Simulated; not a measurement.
# ZrB: single point with PBE

The system is ZrB.

```xyz
2
Lattice="3.3063 0.0000 0.0000 0.0000 3.3548 0.0000 0.0000 0.0000 2.9433" Properties=species:S:1:pos:R:3 pbc="T T T"
Zr    0.0000    1.6774    0.4210
B     1.6531    0.0000    2.2619
```

The cell was built by a generator and needn't be a form met in nature.

```json
{
  "Program": "unnamed code",
  "Task": "single point",
  "Functional": "PBE",
  "Potentials or basis": "all-electron LAPW, scalar-relativistic",
  "Cutoff": "205 eV (chosen from the basis error)",
  "Basis error allowed": "0.001 eV/atom",
  "k mesh": "8 × 8 × 9",
  "Occupations": "fermi-dirac, width 0.05 eV",
  "Spin": "no spin polarisation"
}
```

The pressure is -16.1 GPa. The largest force is 0.205 eV/Å. The band gap on the k mesh is none (metal or under the smearing width) and the loewdin charges are Zr +0.65; B -0.62 e.

Forces in eV/Å, atoms in the order of the input:
```
Zr   0.000  0.000  0.205
B    0.000  0.000 -0.204
```

Stress tensor (GPa, compression positive):
```
-16.18   0.00   0.00
  0.00 -15.24   0.00
  0.00   0.00 -16.96
```

Levels at points of the mesh, in eV from the Fermi level:
```csv
k point,band 13,band 14,band 15,band 16,band 17,band 18,band 19,band 20,band 21
"(0.00, 0.00, 0.00)",-26.25,-8.81,-1.68,-1.34,1.47,1.67,3.22,4.56,4.59
"(0.00, -0.50, 0.00)",-26.23,-6.33,-4.64,-0.89,-0.88,1.84,4.27,4.66,5.72
"(-0.50, 0.00, 0.00)",-26.22,-6.25,-4.61,-1.09,-0.84,1.84,4.56,4.61,5.70
"(-0.50, -0.50, 0.00)",-26.20,-6.81,-1.72,-1.65,-1.10,3.18,3.26,3.99,4.86
```

Run time: 54 s on 1 thread of Intel(R) Xeon(R) Processor @ 2.50GHz (Skylake/Cascade Lake), with other jobs on the host, peak memory 0.36 GiB.

Caveat: so large a pressure means that the cell lies far from this level's equilibrium, or that cutoff or potentials fall short.
